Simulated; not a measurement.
**A Ge vacancy in chalcopyrite ZnGeP2, 63 atoms, charge −4**

These are results of an electronic-structure code, DFT, PBEsol, PAW, plane waves, not measurements.

Command:

```sh
dft run in.yaml --threads 8 --pin off --max-ram 118750MiB --runs-dir r --events-out ev --progress --plain --backend cuda --devices 0, --max-vram 170GiB
```

The input less its lattice and atoms:

```yaml
crystal:
  symmetry: { detect: false }
kpoints:
  mp_grid: { grid: [1, 1, 1], shift: [0.25, 0.25, 0.25] }
hamiltonian:
  xc: pbesol
total_charge: -4
scf:
  occupations: { method: fermi_dirac, width: 0.01 }
relax:
  f_tol: 0.03
  max_steps: 80
  escape_saddle: false
  adjacent_minimum: "off"
output:
  forces: true
  eigenvalues: true
  populations: true
  charged_corrections: { epsilon: 11 }
```

Start:

```
Zn Ge P
1.0
    10.84826   -0.00009   -0.00003
    -0.00009   10.84826   -0.00003
    -0.00003   -0.00003   10.70853
Zn Ge P
16 15 32
Direct
  0.00043 0.00154 0.00037
  0.99983 0.49723 0.00221
  0.49855 0.99623 0.00266
  0.49895 0.50126 0.99781
  0.99839 0.25167 0.24965
  0.99983 0.74915 0.25034
  0.50027 0.24878 0.24823
  0.50140 0.75149 0.24888
  0.24808 0.99981 0.74806
  0.24814 0.49927 0.74908
  0.75224 0.00103 0.75030
  0.74945 0.50250 0.74874
  0.24818 0.24674 0.49727
  0.24943 0.75221 0.50017
  0.74930 0.25338 0.49838
  0.75092 0.75002 0.50068
  0.99947 0.99969 0.50042
  0.99992 0.49998 0.50010
  0.50042 0.00123 0.49576
  0.24983 0.00090 0.25145
  0.25074 0.49979 0.25317
  0.75143 0.00081 0.25208
  0.74862 0.49952 0.24715
  0.25304 0.24876 0.99876
  0.24963 0.74887 0.00220
  0.74870 0.24840 0.00108
  0.74910 0.75266 0.00015
  0.99809 0.24709 0.75192
  0.00110 0.75135 0.75222
  0.49984 0.24776 0.75442
  0.50086 0.74748 0.75073
  0.12970 0.12633 0.12394
  0.12842 0.62523 0.12246
  0.62357 0.12290 0.12653
  0.62587 0.62752 0.12448
  0.12756 0.12429 0.62657
  0.12496 0.62062 0.62634
  0.62223 0.12364 0.62569
  0.62821 0.62220 0.62803
  0.37213 0.37638 0.12580
  0.37443 0.87558 0.12883
  0.87429 0.37565 0.12603
  0.87643 0.87234 0.12462
  0.37764 0.12266 0.37587
  0.37792 0.62664 0.37662
  0.87865 0.12165 0.37468
  0.87453 0.62734 0.37158
  0.12532 0.37603 0.37279
  0.12311 0.87500 0.37556
  0.62609 0.37837 0.37504
  0.62338 0.87507 0.37856
  0.12508 0.37217 0.87605
  0.12222 0.87308 0.87217
  0.62518 0.37489 0.87418
  0.62445 0.87534 0.87323
  0.37822 0.37789 0.62548
  0.37634 0.87484 0.62374
  0.87806 0.37516 0.62159
  0.87584 0.87508 0.62451
  0.37388 0.12518 0.87500
  0.37771 0.62630 0.87485
  0.87440 0.12637 0.87394
  0.87548 0.63028 0.87774
```

Steps:

| step | energy less the first (eV) | largest force component (eV/Å) |
| --- | --- | --- |
| start | 0.000 | 1.628 |
| 1 | -1.470 | 0.621 |
| 2 | -1.866 | 0.186 |
| 3 | -1.909 | 0.074 |
| 4 | -1.914 | 0.020 |

A structure on the way, about -1.87 eV from the start:

```xyz
63
Lattice="10.8483 -0.0001 0.0000 -0.0001 10.8483 0.0000 0.0000 0.0000 10.7085" Properties=species:S:1:pos:R:3 pbc="T T T"
Zn    0.0034    0.0048    0.0081
Zn    0.0016    5.4218   10.6797
Zn    5.4233   10.8268    0.0451
Zn    5.4160    5.4239   10.6955
Zn    0.0050    2.7374    2.7008
Zn    0.0050    8.1138    2.6838
Zn    5.5324    2.8032    2.7562
Zn    5.3465    8.0408    2.7473
Zn    2.7279    0.0006    8.0180
Zn    2.7806    5.3300    7.9461
Zn    8.1194   10.8298    8.0231
Zn    8.0196    5.5005    7.9364
Zn    2.7943    2.8121    5.4419
Zn    2.7743    8.0788    5.2885
Zn    8.0526    2.7962    5.2820
Zn    8.0385    8.0336    5.4175
Ge    0.0086   10.8475    5.3765
Ge    0.0060    5.4322    5.3484
Ge    5.4367    0.0045    5.3643
Ge    2.7427    0.0178    2.7139
Ge    2.8052    5.5775    2.7810
Ge    8.1369    0.0101    2.7033
Ge    8.0920    5.3256    2.7258
Ge    2.7538    2.7346    0.0305
Ge    2.7283    8.1207   10.6967
Ge    8.1351    2.7311   10.6999
Ge    8.1247    8.1308   10.7054
Ge    0.0125    2.7336    8.0154
Ge   10.8353    8.1230    8.0192
Ge    5.3097    2.7590    7.9746
Ge    5.5396    8.0495    7.9383
P     1.3796    1.3595    1.3548
P     1.3615    6.7646    1.3071
P     6.7922    1.3653    1.3493
P     6.7984    6.7641    1.3552
P     1.3750    1.3774    6.6756
P     1.3638    6.7709    6.6999
P     6.7581    1.3779    6.7055
P     6.5456    6.5900    6.4903
P     4.0670    4.0973    1.4017
P     4.0557    9.4725    1.3647
P     9.5093    4.0724    1.3123
P     9.4760    9.4900    1.3500
P     4.0935    1.3939    4.0368
P     4.2187    6.6110    4.2124
P     9.4923    1.3584    4.0484
P     9.4701    6.7561    4.0055
P     1.3965    4.1070    4.0127
P     1.3600    9.5010    4.0261
P     6.6776    4.2931    4.1610
P     6.7674    9.4758    4.0071
P     1.3762    4.0540    9.3682
P     1.3509    9.4757    9.3550
P     6.7631    4.0367    9.3362
P     6.7478    9.4787    9.3847
P     4.2954    4.2109    6.5694
P     4.0960    9.4657    6.6900
P     9.4756    4.0733    6.6805
P     9.4643    9.4518    6.6543
P     4.0771    1.3401    9.4122
P     4.0743    6.7870    9.3194
P     9.4908    1.3624    9.3485
P     9.4620    6.7676    9.3416
```

End:

```xyz
63
Lattice="10.8483 -0.0001 0.0000 -0.0001 10.8483 0.0000 0.0000 0.0000 10.7085" Properties=species:S:1:pos:R:3 pbc="T T T"
Zn    0.0044    0.0057    0.0059
Zn   10.8461    5.4357   10.6497
Zn    5.4300   10.8315    0.0595
Zn    5.4188    5.4193    0.0005
Zn    0.0210    2.7268    2.7067
Zn    0.0148    8.1316    2.6789
Zn    5.5532    2.8486    2.8062
Zn    5.3343    8.0107    2.7857
Zn    2.7263    0.0028    8.0300
Zn    2.8152    5.3217    7.9412
Zn    8.1162   10.8164    8.0251
Zn    7.9835    5.4981    7.8928
Zn    2.8093    2.8470    5.4653
Zn    2.7791    8.0777    5.2811
Zn    8.0407    2.7825    5.2751
Zn    8.0140    7.9965    5.4244
Ge    0.0033    0.0026    5.3762
Ge    0.0061    5.4308    5.3443
Ge    5.4338    0.0032    5.3658
Ge    2.7582    0.0290    2.7143
Ge    2.7849    5.5902    2.7732
Ge    8.1275    0.0080    2.6940
Ge    8.1286    5.3298    2.7152
Ge    2.7534    2.7467    0.0432
Ge    2.7270    8.1310   10.6896
Ge    8.1417    2.7303   10.6943
Ge    8.1196    8.1251   10.7039
Ge    0.0094    2.7386    8.0166
Ge   10.8304    8.1143    8.0085
Ge    5.3191    2.7360    7.9945
Ge    5.5336    8.0407    7.9204
P     1.3842    1.3570    1.3534
P     1.3501    6.7797    1.2965
P     6.7873    1.3912    1.3638
P     6.8071    6.7562    1.3633
P     1.3697    1.3867    6.6758
P     1.3674    6.7672    6.6943
P     6.7601    1.3681    6.7111
P     6.4778    6.5461    6.4263
P     4.0639    4.1061    1.4152
P     4.0637    9.4552    1.3799
P     9.5278    4.0605    1.3037
P     9.4713    9.4909    1.3409
P     4.0982    1.4040    4.0470
P     4.2141    6.5803    4.2438
P     9.4822    1.3552    4.0414
P     9.4854    6.7654    4.0010
P     1.3964    4.1104    4.0141
P     1.3685    9.5176    4.0218
P     6.7059    4.3430    4.1912
P     6.7648    9.4756    4.0086
P     1.3907    4.0600    9.3543
P     1.3407    9.4740    9.3502
P     6.7603    4.0354    9.3366
P     6.7426    9.4665    9.3785
P     4.3371    4.2133    6.5705
P     4.0906    9.4753    6.6983
P     9.4748    4.0715    6.6742
P     9.4581    9.4379    6.6454
P     4.0648    1.3368    9.4266
P     4.0774    6.7922    9.3253
P     9.4913    1.3608    9.3464
P     9.4301    6.7563    9.3094
```

The calculation finished and met its thresholds.

Time: 4.3 s of wall time on one NVIDIA GB200 with 8 processor threads, on a host shared with other runs; peak host memory 2 GiB.

Question: How much energy did the relaxation gain, and which atom moved most?

Answer: 1.91 eV in 4 steps, from a start with small random displacements; atom 39 (P) moved 0.49 Å, the median atom 0.06 Å (drift of the whole cell removed).
